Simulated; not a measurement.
This run works on a generated trial structure, not on a known crystal.

Input and command of a plane-wave DFT calculation:

```yaml
crystal:
  lattice:
    - [5.2731506024, 0.0, -0.5138680501]
    - [0.0, 3.8903601617, 0.0]
    - [-0.9740741783, 0.0, 7.093024244]
  atoms:
    - { symbol: Be, position: [0.924724898, 0.0, 0.5064202762] }
    - { symbol: Al, position: [0.6445737377, 0.5, 0.4416310991] }
    - { symbol: Al, position: [0.2584809001, 0.0, 0.316457527] }
    - { symbol: Al, position: [0.1972920601, 0.5, 0.5741055939] }
    - { symbol: Al, position: [0.5979437358, 0.0, 0.6989225499] }
    - { symbol: Tl, position: [0.1619435467, 0.0, 0.9062755437] }
    - { symbol: Tl, position: [0.7150411217, 0.5, 0.0561874103] }
basis:
  ecutwfc: 420
kpoints:
  mp_grid: { grid: [6, 8, 6] }
hamiltonian:
  xc: pbe
scf:
  occupations: { method: gaussian, width: 0.1 }
output:
  forces: true
  stress: true
  eigenvalues: true
relax:
  adjacent_minimum: "off"
  f_tol: 0.01
  max_steps: 30
  cell: { stress_tol: 0.1, fix: [volume] }
```

```bash
dft run input.yaml --threads 1 --pin off --max-ram 2560MiB --backend cpu --events-out ev --progress --plain --runs-dir out
```

Processor: Intel(R) Xeon(R) Platinum 8488C (Sapphire Rapids), 1 thread, on a host shared with other jobs.

Task: How long does it run, and how much memory does it take?

Result: About 93 s, peak memory 0.66 GiB. It solves 27 bands at 100 k points (after reduction by symmetry) with about 2799 plane waves, in 20 SCF iterations over 4 ionic steps.
